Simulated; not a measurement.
**Be₃Se₄ under compression: one row to predict**

The structure comes from a proposed guess, relaxed at this level; another structure or a mixture of phases may lie lower.

These are results of an electronic-structure code, DFT PBE, scalar-relativistic, plane waves, PAW, not measurements. The final run on the 14-atom cell used 420 eV, a Γ-centred 4×4×4 mesh, 0.02 eV smearing and no spin polarisation.

```
Be Se
1.0
     7.08942    0.00000    0.00000
     0.00000    6.76351    0.00000
     0.00000    0.00000    6.37895
Be Se
6 8
Cartesian
  0.0000 0.9812 3.4445
  5.3000 2.2046 6.3502
  1.7894 2.2046 6.3502
  3.5447 5.7823 0.2550
  1.7553 4.5589 3.1607
  5.3341 4.5589 3.1607
  0.0000 5.7342 2.6829
  5.8587 2.5170 2.2210
  1.2307 2.5170 2.2210
  3.5447 1.0293 5.8723
  4.7754 4.2465 5.4105
  2.3140 4.2465 5.4105
  3.5447 5.4620 2.3736
  0.0000 1.3015 5.5631
```

The cell was set to several volumes, with shape and atoms relaxed at each where symmetry leaves them free. Pressure is positive in compression, and energies count from the lowest row.

```tsv
row	V (Å³/atom)	P (GPa)	ΔE (meV/atom)	gap on mesh (eV)
1	19.226	4.75	36.2	0.58
2	19.881	?	?	?
3	20.537	2.13	8.4	0.98
4	21.192	1.01	2.0	1.08
5	21.848	0.01	0.0	1.13
6	22.503	-0.94	2.0	1.18
7	23.158	-1.79	7.6	1.23
8	24.032	-2.81	20.2	1.30
```

**Question.** Find B = −V·ΔP/ΔV from rows 4 and 6 and from rows 1 and 3, and from the two its slope B′ and its value B0 at zero pressure.

**Answer.** Rows 4 and 6 give −(21.192 + 22.503)/2 × (-0.94 − (1.01))/(22.503 − 21.192) = 32.5 GPa at a mean pressure of 0.04 GPa. Rows 1 and 3 give −(19.226 + 20.537)/2 × (2.13 − (4.75))/(20.537 − 19.226) = 39.7 GPa at a mean pressure of 3.44 GPa. So B′ = (39.7 − 32.5)/(3.44 − (0.04)) = 2.12 and B0 = 32.5 − 2.12 × (0.04) = 32.4 GPa. A third-order Birch–Murnaghan fit to all the energies gives B0 = 32.7 GPa and B′ = 2.2.

**Question.** Estimate the pressure and energy of row 2.

**Answer.** From row 5, V0 = 21.848 × (1 + (0.01)/32.4) = 21.855 Å³/atom. Murnaghan's form P = (B0/B′)·[(V0/V)^B′ − 1] gives (32.4/2.12) × [(21.855/19.881)^2.12 − 1] = 3.40 GPa; the computed pressure is 3.37 GPa, so the estimate is off by +0.03 GPa. The work of compression from row 3, with the mean of the two pressures, gives ΔE = 8.4 + (3.40 + 2.13)/2 × (20.537 − 19.881)/160.2 × 1000 = 19.7 meV/atom (1 eV/Å³ = 160.2 GPa); the computed value is 19.7 meV/atom.

**Question.** Fit the gap against pressure through the other rows and estimate it at the computed pressure of row 2.

**Answer.** Over the 7 rows the mean pressure is 0.3371 GPa and the mean gap is 1.069 eV. The sums of products of deviations are S_xx = 39.31 and S_xy = -3.541, so the slope is -3.541/39.31 = -0.09008 (r = -0.97, rms misfit 0.06 eV). At 3.37 GPa the line gives 1.069 + (-0.09008) × (3.37 − 0.3371) = 0.80 eV. The computed value is 0.79 eV, so the line is off by +0.01 eV, no more than the largest miss among the fitted rows (0.09 eV). The rows follow a line poorly: the gap bends, or the lowest transition changes along the series.

Kohn–Sham gaps at this level usually fall short of measured ones. All volumes keep the k mesh of the relaxed cell. A later test with randomly moved atoms came back to the same energy, though modes that don't fit the test's cell weren't probed.

Wall-clock times with 14 atoms in the input, where recorded: PBE cell relaxation (2 runs), 96 s to 1.9 min each; PBE fixed-volume relaxation (7 runs), 2.4 to 3.3 min each. They ran on one thread of Intel Xeon 6975P-C (Granite Rapids). Launch command: `dft run input.yaml --threads 1 --pin off --max-ram 2560MiB --backend cpu --events-out ev --progress --plain --runs-dir out`. The times give a sense of scale, and aren't a controlled comparison. The hosts were shared with other jobs. The program was a development build.
